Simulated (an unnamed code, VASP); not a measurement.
**Two plane-wave programs on Bi**

```
Bi
1.0
     0.00000    3.50330    3.50330
     3.50330    0.00000    3.50330
     3.50330    3.50330    0.00000
Bi
2
Direct
  0.12500 0.12500 0.12500
  0.87500 0.87500 0.87500
```

The cell was built by a generator and needn't be a form met in nature.

Alike in both runs: task relaxation of cell and atoms; functional RPBE; k mesh 8 × 8 × 8; occupations fermi-dirac, width 0.1 eV; no spin polarisation.

```csv
,VASP,unnamed code
version,VASP 6.6.1,unnamed code
potentials or method,"VASP PAW PBE potentials, release 64 (Bi_d)","plane waves (420 eV) with PAW, scalar-relativistic"
plane-wave cutoff (eV),600,420
valence electrons in the cell,30,30
```

The unnamed code gave:

| Property | Result |
| --- | --- |
| relaxed volume (Å³/atom) | 50.26 |
| relaxed cell length with the largest relative difference (Å) | 5.219 |
| energy change over the relaxation (meV/atom) | -112 |

**Question.** Estimate VASP's values.

**Answer.** Relaxed volume (Å³/atom): 50.12; relaxed cell length with the largest relative difference (Å): 5.214; energy change over the relaxation (meV/atom): -111.

Caveats: the volume moved by over 15 % (VASP); the PAW data sets were made with another functional, which shifts forces and pressure a little (VASP).
